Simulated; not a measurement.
## Energy ranking of VIn2S3 structures

All numbers below come from an electronic-structure code, DFT PBE, scalar-relativistic, plane waves, PAW. Settings: cutoff 420 eV, Γ-centred meshes spaced at most about 0.3 Å⁻¹, and about 0.25 Å⁻¹ or finer for metals (2π included), Gaussian smearing. Spin is collinear.

Formation energies are uncorrected and refer to the elements' standard structures at the same level.

These are static total energies at zero pressure. Larger cells and other orderings weren't all tried, so the list isn't exhaustive. No dispersion correction is applied, so the spacing and binding between layers, chains or molecules are poorly described (P3m1), and this can change margins and order among such cells. No Hubbard U is applied to the 3d shell of V. The reference form of S is held partly by dispersion forces, which this level lacks. Another magnetic order may lie lower.

Invented guesses were relaxed alike, and ends that match in structure, energy and magnetic state were merged. ΔE counts from the first row. Coordination counts S atoms around In and V (those within 1.25 times the shortest such distance or 1.15 times the sum of covalent radii, 1.27 where that leaves under three; a plus sign parts nearer from farther groups; the shortest distance is added where it exceeds 1.18 times the sum of covalent radii; a slash parts the counts of unlike sites). The ends were matched against large subsets of the Crystallography Open Database and the Materials Project, so a missing match doesn't prove that a structure is unreported.

```
#                         reached from  type and space group  atoms  Å³/atom            coordination  ΔE (meV/atom)  gap on mesh (eV)           moments  in databases
1  a cell proposed by chemical analogy         C2/m (No. 12)     12     21.5  V 6, In 6/6 from 3.0 Å              0              0.00  parallel, 1.8 μB      no match
2  a cell proposed by chemical analogy       P-3m1 (No. 164)      6     21.2             V 6, In 3+3             53              0.00  parallel, 1.6 μB      no match
3  a cell proposed by chemical analogy         C2/c (No. 15)     12     21.1           V 4+2, In 4+2             77              0.00  parallel, 2.1 μB      no match
4  a cell proposed by chemical analogy        P3m1 (No. 156)      6     24.7             V 3+3, In 3            117              0.00  parallel, 2.0 μB      no match
```

The lowest: Space group C2/m (No. 12), monoclinic, a = 6.455 Å, b = 11.134 Å, c = 7.490 Å, β = 106.1°. Around In on a site of symmetry 2/m lie 6 S at 2.65–2.70 Å; In on a second site of symmetry 2/m has 6 S at 3.02–3.16 Å; around In on a site of symmetry 2 lie 6 S at 3.02–3.16 Å; V has 6 S at 2.46–2.49 Å; S on a site of symmetry m is surrounded by 2 V at 2.46 Å, 1 In at 2.65 Å and 3 In at 3.02–3.16 Å; 1 more site not described. Its energy over the elements is −0.55 eV/atom. It lies below the elements, which doesn't yet make it stable against other compounds or structures. An observed structure of this formula, if there is one, may be missing.

```xyz
12
Lattice="3.2274 -5.5670 0.0000 3.2274 5.5670 0.0000 -2.0797 0.0000 7.1956" Properties=species:S:1:pos:R:3 pbc="T T T"
In    0.0000    0.0000    0.0000
In    2.1876    0.0000    3.5978
In    2.1876    3.7974    3.5978
In    2.1876   -3.7974    3.5978
V     3.2274    1.8655    0.0000
V     3.2274   -1.8655    0.0000
S     4.1464    0.0000    1.3048
S     0.2288    0.0000    5.8907
S     1.1680    2.0067    1.3844
S     1.1680   -2.0067    1.3844
S     3.2072    2.0067    5.8112
S     3.2072   -2.0067    5.8112
```

The second: Space group P-3m1 (No. 164), trigonal, a = 3.644 Å, c = 11.044 Å. Around In lie 3 S at 2.79 Å, 3 S at 3.19 Å and 6 In at 3.64 Å; around V lie 6 S at 2.47 Å; S on a site of symmetry 3m is surrounded by 3 V at 2.47 Å and 3 In at 3.19 Å; S on a site of symmetry -3m is surrounded by 6 In at 2.79 Å. Counting S atoms around In and V, the first has V 6, In 6/6 from 3.0 Å and the second has V 6, In 3+3. Cells relaxed within their symmetry can be saddle points.

```cif
data_structure
_symmetry_space_group_name_H-M 'P-3m1'
_symmetry_Int_Tables_number 164
_cell_length_a 3.6436
_cell_length_b 3.6436
_cell_length_c 11.0438
_cell_angle_alpha 90.000
_cell_angle_beta 90.000
_cell_angle_gamma 120.000
_cell_volume 126.97
loop_
_atom_site_label
_atom_site_type_symbol
_atom_site_symmetry_multiplicity
_atom_site_Wyckoff_symbol
_atom_site_fract_x
_atom_site_fract_y
_atom_site_fract_z
_atom_site_occupancy
In1 In 2 d 0.33333 0.66667 0.66555 1
V1 V 1 a 0.00000 0.00000 0.00000 1
S1 S 2 d 0.33333 0.66667 0.11732 1
S2 S 1 b 0.00000 0.00000 0.50000 1
```

Some structure types and database cells were kept out of the candidates from the start, so a known form may be missing.
